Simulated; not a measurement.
# MgSe: pressure and energy less free atoms against volume per atom

Results calculated with an electronic-structure code, not measured. Periodic Kohn-Sham DFT of a crystal at fixed atoms; pressure and stress are positive in compression; the energy is the free energy less that of spherical unpolarised free atoms; site moments are those in the method's own spheres, positive along +z.

Cell of the first row (space group F-43m, No. 216):
```
cell vectors (Å)
   0.0000     2.9471     2.9471
   2.9471     0.0000     2.9471
   2.9471     2.9471     0.0000
atoms (fractions of the cell vectors)
Mg  0.00000  0.00000  0.00000
Se  0.25000  0.25000  0.25000
```

Settings of every row: method all-electron LAPW; functional PBE; relativity scalar; k mesh 10x10x10; filling fermi-dirac; smearing width 0.03 eV; basis error target 1 meV/atom; nucleus gaussian.

Atom start moment: 0 on all atoms.

Limits: the cell comes from a prototype or a list of computed structures and needn't be the stable phase.

| row | volume per atom (Å³) | pressure (GPa) | energy less free atoms (eV/atom) |
| --- | --- | --- | --- |
| 1 | 25.597 | ? | ? |
| 2 | 26.271 | 1.188 | -3.747 |
| 3 | 26.945 | -0.009 | -3.7494 |
| 4 | 27.618 | -1.062 | -3.747 |
| 5 | 28.292 | -1.989 | -3.7406 |

Question: what pressure and energy less free atoms should row 1 give?

Worked fit of pressure. Take u = (V_r/V)^(2/3) − 1 with V_r = 27.282 Å³ an atom, which is twice the finite (Eulerian) strain; such expansions in the strain, on which the Birch-Murnaghan equation of state is built, carry the rest volume and the bulk modulus. The shown rows have u = 0.02549, 0.00832, -0.00813, -0.02394. Least squares give pressure = −0.553 + 64.009 × u + 168.24 × u² GPa; a straight line predicts inner rows, each left out in turn, worse (root mean square 0.065 against 0.00052 GPa). All shown rows lie on it to the printed digit. The pressure vanishes at u = 0.0085, or V = 26.94 Å³ an atom, and there the bulk modulus at fixed shape and fractions is B = −V dP/dV = (2/3)(1 + u) dP/du = 44.9 GPa. The withheld row has u = 0.04342, so the fit gives −0.553 + 64.009 × (0.04342) + 168.24 × (0.04342)² = 2.543 GPa.

The calculation gave 2.548 GPa. The fit lies 0.005 GPa (0.11 % of the column's range) below it; its largest miss of a shown row is 0.000 GPa. This row lies beyond the range of the fit.

Worked fit of energy less free atoms. Take u = (V_r/V)^(2/3) − 1 with V_r = 27.282 Å³ an atom, which is twice the finite (Eulerian) strain; such expansions in the strain, on which the Birch-Murnaghan equation of state is built, carry the rest volume and the bulk modulus. The shown rows have u = 0.02549, 0.00832, -0.00813, -0.02394. Least squares give energy less free atoms = −3.74875 − 0.1428 × u + 8.273 × u² eV/atom; a straight line predicts inner rows, each left out in turn, worse (root mean square 0.0032 against 8.5e-05 eV/atom). All shown rows lie on it to the printed digit. The withheld row has u = 0.04342, so the fit gives −3.74875 − 0.1428 × (0.04342) + 8.273 × (0.04342)² = -3.7394 eV/atom.

The calculation gave -3.7392 eV/atom. The fit lies 0.0002 eV/atom (2 % of the column's range) below it; its largest miss of a shown row is 0.0000 eV/atom. This row lies beyond the range of the fit.

Time and hardware: 5 timed runs behind this (inputs of 2 atoms) needed 13 to 19 s of wall time each (median 13 s), on one thread of Arm Neoverse V2. Launch command: `dft run input.yaml --threads 1 --pin off --max-ram 2048MiB --backend cpu --events-out ev --progress --plain --runs-dir out`. The hosts were shared, and the program was a development build.
